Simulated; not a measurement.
# LuRh3B: a relaxation

The task is a relaxation on LuRh3B. The structure is shown as the input types it.

Method: DFT PBEsol, scalar-relativistic, plane waves, PAW; settings changed (as first typed).

1 further run of the same task is left out (set aside as unsound or not needed).

**1. The structure to begin with**

The structure is cubic, space group Pm-3m (No. 221). Conventional cell: a = 4.151 Å, b = 4.151 Å, c = 4.151 Å, α = 90.00°, β = 90.00°, γ = 90.00°. Around Lu (site symmetry m-3m) lie 12 Rh at 2.94 Å. Rh (site symmetry 4/mmm) has 2 B at 2.08 Å as nearest neighbours. Around B (site symmetry m-3m) lie 6 Rh at 2.08 Å.

As a file:

```xyz
5
Lattice="4.1507 0.0000 0.0000 0.0000 4.1507 0.0000 0.0000 0.0000 4.1507" Properties=species:S:1:pos:R:3 pbc="T T T"
Lu    0.0000    0.0000    0.0000
Rh    0.0000    2.0754    2.0754
Rh    2.0754    0.0000    2.0754
Rh    2.0754    2.0754    0.0000
B     2.0754    2.0754    2.0754
```

**2. Running it**

File input.yaml:

```yaml
crystal:
  lattice:
    - [4.15074821, 0.0, 0.0]
    - [0.0, 4.15074821, 0.0]
    - [0.0, 0.0, 4.15074821]
  atoms:
    - { symbol: Lu, position: [0.0, 0.0, 0.0] }
    - { symbol: Rh, position: [0.0, 0.5, 0.5] }
    - { symbol: Rh, position: [0.5, 0.0, 0.5] }
    - { symbol: Rh, position: [0.5, 0.5, 0.0] }
    - { symbol: B, position: [0.5, 0.5, 0.5] }
basis:
  ecutwfc: 30
kpoints:
  mp_grid: { grid: [8, 8, 8] }
hamiltonian:
  xc: pbesol
scf:
  occupations: { method: gaussian, width: 0.05 }
  max_iter: 60
output:
  forces: true
  eigenvalues: true
  stress: true
relax:
  adjacent_minimum: "off"
  f_tol: 0.005
  max_steps: 80
  cell: { stress_tol: 0.05 }
```

On the command line:

```bash
> dft run input.yaml --threads 8 --pin off --max-ram 14336MiB --backend cpu --events-out ev --progress --plain --runs-dir out
```

The program printed:

```text
Error: inconsistent input (basis.ecutwfc, kpoints): the smallest per-k basis holds n_pw = 20 plane waves (k-point 14, counted from 0 among those solved) but the deck needs at least 41 band(s) per channel, and no run solves more bands than the smallest per-k basis has plane waves; raise basis.ecutwfc until the smallest per-k basis, which caps the automatic band count, holds at least 41 plane waves
```

It took 0.12 s on 8 threads of INTEL XEON PLATINUM 8581C at 2.30GHz (Emerald Rapids), shared host; peak memory 0.12 GiB.

**3. What went wrong**

The program refused the input before any cycle. The line that matters: «inconsistent input (basis.ecutwfc, kpoints): the smallest per-k basis holds n_pw = 20 plane waves (k-point 14, counted from 0 among those solved) but the deck needs at least 41 band(s) per channel ...»

Look at the input: basis.ecutwfc is 30. The cutoff lies far under what these potentials need. At this value the smallest basis holds 20 plane waves, fewer than the 41 bands to be solved.

Remedy: set basis.ecutwfc to 420.

**4. The mended run**

Besides the cure, the input differs in scf.max_iter.

input.yaml, as its differences from that of step 2:

```diff
@@ -12,3 +12,3 @@
 basis:
-  ecutwfc: 30
+  ecutwfc: 420
 kpoints:
@@ -19,7 +19,6 @@
   occupations: { method: gaussian, width: 0.05 }
-  max_iter: 60
 output:
   forces: true
+  stress: true
   eigenvalues: true
-  stress: true
 relax:
```

On the command line:

```bash
> dft run input.yaml --threads 8 --pin off --max-ram 14336MiB --backend cpu --events-out ev --progress --plain --runs-dir out
```

From the output:

```text
[...]
Basis set: ecut = 420 eV, 1365 PW (Γ), exchange–correlation on 60×60×60 points (8 copies of the dense FFT grid, shifted against one another)
[...]
k-points: 35 of 512
[...]
SCF iter   1: F=—  HF=-33784.362778 eV  |F-HF|=—  |Δ(HF+E_count)|=         —  Δρ=6.49e-3  dr2=3.66e-2  ethr=1.77e-3  ⟨swp⟩=6.3  Hψ=7176  notcnv=0  defer=3
preconditioner: auto → Kerker (q_TF=auto, 2.774 Å⁻¹)  [metal: Δε(μ)=0.014 eV  Ē_g=9.628 eV  σ=0.050 eV  W_gap=0.16  n_scr=26 (ndim 8)  ℏωp=32.0 eV  f_vac=0.000  D(μ)=4.67/eV (n_scr^D=56)]
SCF iter   2: F=—  HF=-33784.353884 eV  |F-HF|=—  |Δ(HF+E_count)|=   8.89e-3  Δρ=3.16e-3  dr2=9.48e-3  ethr=4.63e-5  ⟨swp⟩=2.4  Hψ=3507  notcnv=0  defer=39
[...]
relax step   1: F+E_penalty+E_count = -33784.35233645 eV  Δ(F+E_penalty+E_count) = +0.000e0 eV  max|allowed force component| = 4.176e-28 eV/Å  Δτ_max = 0.0000 Å  P = -4.335 GPa  Ω = 71.512 Å³  (8 SCF iters, dr2 threshold 1.00e-7 eV, accepted)
[...]
Basis set: ecut = 420 eV, 1357 PW (Γ), exchange–correlation on 60×60×60 points (8 copies of the dense FFT grid, shifted against one another)
[...]
relax step   2: F+E_penalty+E_count = -33784.37098418 eV  Δ(F+E_penalty+E_count) = -1.865e-2 eV  max|allowed force component| = 2.703e-29 eV/Å  Δτ_max = 0.0000 Å  P = +2.044 GPa  Ω = 69.320 Å³  energy of the carried Pulay correction = +1.717e-3 eV  (9 SCF iter
[...]
relax step   3: F+E_penalty+E_count = -33784.37461840 eV  Δ(F+E_penalty+E_count) = -3.634e-3 eV  max|allowed force component| = 8.684e-30 eV/Å  Δτ_max = 0.0000 Å  P = -0.077 GPa  Ω = 70.008 Å³  energy of the carried Pulay correction = +1.173e-3 eV  (7 SCF iter
[...]
relax step   4: F+E_penalty+E_count = -33784.37464478 eV  Δ(F+E_penalty+E_count) = -2.638e-5 eV  max|allowed force component| = 9.782e-30 eV/Å  Δτ_max = 0.0000 Å  P = -0.002 GPa  Ω = 69.983 Å³  energy of the carried Pulay correction = +1.193e-3 eV  (6 SCF iter
[...]
SCF iter   5: F=—  HF=-33784.373453 eV  |F-HF|=—  |Δ(HF+E_count)|=   2.31e-9  Δρ=1.02e-6  dr2=1.31e-10  ethr=2.95e-12  ⟨swp⟩=2.1  Hψ=2974  notcnv=0
SCF iter   6: F=-33784.373453 eV  HF=-33784.373453 eV  |F-HF|=2.91e-11  |Δ(HF+E_count)|=  1.60e-10  Δρ=1.90e-7  dr2=1.49e-11  ethr=1.00e-12  ⟨swp⟩=6.9  Hψ=8801  notcnv=0
[...]
relax step   5: F+E_penalty+E_count = -33784.37345297 eV  Δ(F+E_penalty+E_count) = +1.192e-3 eV  max|allowed force component| = 8.362e-30 eV/Å  Δτ_max = 0.0000 Å  P = -0.007 GPa  Ω = 69.983 Å³  stress off target by 6.83e-3 GPa  SCF on the basis re-selected at 
[...]
SCF converged after 6 iterations
Free energy (F): -33784.373453 eV
[...]
E sigma→0 (E₀):  -33784.370595 eV
[...]
Fermi energy:    19.473379 eV
[...]
  P = ⅓ Tr σ = -0.0068 GPa (-0.068 kbar)
[...]
--- Relaxed structure (4 steps of the walk, 4 accepted, 1 SCFs on fresh bases) ---
[...]
```

Run time: 3.6 s. Hardware: 8 threads of INTEL XEON PLATINUM 8581C at 2.30GHz (Emerald Rapids), shared host; peak memory 0.65 GiB.

**5. Results**

```
                           quantity                      value
                          first try                    refused
                              cause         cutoff far too low
                         second try                  converged
energy (zero set by the potentials)             -33784.3735 eV
                           pressure                  -0.01 GPa
                    gap on the mesh  none (metal on this mesh)
                      largest force                 0.000 eV/Å
```

In words: The second try converges. The reference has no spin polarisation; with Rh present, a magnetic state may lie lower.
